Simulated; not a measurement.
# KPt: convergence with k mesh

Crystal: KPt.

```
K Pt
1.0
     0.00000    2.81170    2.81170
     2.81170    0.00000    2.81170
     2.81170    2.81170    0.00000
K Pt
1 1
Direct
  0.99270 0.00194 0.00696
  0.49611 0.49062 0.50367
```

The cell was built by a generator and needn't be a form met in nature.

The cell isn't the ideal one: atoms moved at random, drawn with an rms of 0.05 Å.

| Item | Value |
| --- | --- |
| Program | unnamed code |
| Task | convergence study |
| Functional | PBE |
| Potentials or basis | built-in PAW |
| Cutoff | 420 eV (not typed: the program's choice for these potentials) |
| k mesh | 3 × 3 × 3 |
| Occupations | gaussian, width 0.1 eV |
| Spin | no spin polarisation |

These are the settings of the first run; the series varies k mesh, with any setting tied to it.

Hardware: 2 threads of Arm Neoverse V2, with other jobs on the host.

```tsv
k mesh	energy less the tightest run, at zero smearing (meV/atom)	pressure (GPa)	largest force (eV/Å)	SCF cycles	CPU time (s)	peak memory (GiB)
3 × 3 × 3	-46.82	13.23	0.200	6	1.1	0.28
4 × 4 × 4	33.65	14.84	0.196	6	2.1	0.3
5 × 5 × 5	1.81	14.09	0.197	6	3.6	0.33
6 × 6 × 6	-1.33	13.98	0.207	7	6.2	0.37
7 × 7 × 7	2.29	14.18	0.192	7	9.6	0.41
9 × 9 × 9	0.31	14.15	0.195	7	20	0.54
11 × 11 × 11	0.03	14.13	0.196	7	36	0.75
13 × 13 × 13	0.00	14.12	0.197	7	60	1
```

Against the tightest run, the energy stays within 1 meV/atom from 9 × 9 × 9 on; the pressure stays within 0.1 GPa from 7 × 7 × 7 on; the largest force stays within 0.005 eV/Å from 7 × 7 × 7 on. Meshes of other sizes hit other points, so gaps and Fermi surfaces needn't settle smoothly. The tightest run that finished is the yardstick and may itself not be fully converged.

Spin-orbit coupling is left out, which matters for the levels of Pt.
